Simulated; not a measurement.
These are results of an electronic-structure code, DFT PBE, scalar-relativistic, plane waves, PAW, not measurements. The screen uses 420 eV, coarse Γ-centred meshes (up to 0.6 Å⁻¹ on the start cell), Gaussian smearing of 0.2 eV, tolerances of 0.08 eV/Å and 0.8 GPa and 16 steps at most, with the symmetry of each start kept. Magnetic atoms start with parallel moments. Energies are free energies per atom, good to about 0.1 eV/atom between metallic cells, end volumes are rough, and groups of ends are read at 0.1 Å.

Two unrelaxed guesses for Hf3TiO3:

A.

```
Hf Ti O
1.0
     3.22000    0.00000    0.00000
     0.00000    3.22000    0.00000
     0.00000    0.00000    9.25000
Hf Ti O
3 1 3
Direct
  0.50000 0.50000 0.25000
  0.00000 0.00000 0.00000
  0.50000 0.50000 0.75000
  0.00000 0.00000 0.50000
  0.00000 0.00000 0.25000
  0.50000 0.50000 0.00000
  0.00000 0.00000 0.75000
```

B.

```
Hf Ti O
1.0
     3.21302    0.00000    0.00000
     0.00000    3.25488    0.00000
     0.00000    0.00000    7.99853
Hf Ti O
3 1 3
Direct
  0.00000 0.00000 0.00000
  0.50000 0.50000 0.26700
  0.50000 0.50000 0.73300
  0.00000 0.00000 0.50000
  0.50000 0.50000 0.00000
  0.00000 0.00000 0.32630
  0.00000 0.00000 0.67370
```

Task: Does the order of the two change on relaxation?

Result: As given, A is lower by 1.99 eV/atom. Relaxed, both fall into the same structure. A goes from P4/mmm at 13.7 Å³/atom to P4/mmm at 12.9 Å³/atom and gains 0.10 eV/atom. B goes from Pmmm at 11.9 Å³/atom to P4/mmm at 12.9 Å³/atom and gains 2.09 eV/atom. The closest pair in A goes from Hf–O at 2.28 Å to Hf–O at 2.17 Å. The closest pair in B goes from Ti–O at 1.39 Å to Hf–O and Ti–O at 2.16 Å. At the end, in A: around Hf on a site of symmetry 4mm lie 4 O at 2.30 Å, 1 O at 2.49 Å and 4 Ti at 2.95 Å; Ti is surrounded by 2 O at 2.18 Å and 8 Hf at 2.95 Å; O on a site of symmetry 4mm has 1 Hf at 2.17 Å, 1 Ti at 2.18 Å and 4 Hf at 2.30 Å; 2 more sites not described. The lowest end among all the guesses of this search lies 0.18 eV/atom under the better of the two.

These runs have no spin–orbit coupling, which can matter for Hf. The starting moments died out in these cells; another start or a finer mesh might hold them.

Cost: of two of the runs behind this (PBE cell relaxation; inputs of 7 atoms), the shorter took 3.3 min of wall time and the longer 7.5 min, on one thread of Intel Xeon at 2.5 GHz (Skylake/Cascade Lake). Launch command: `dft run input.yaml --threads 1 --pin off --max-ram 2560MiB --backend cpu --events-out ev --progress --plain --runs-dir out`. The hosts were shared with other jobs. The program was a development build.
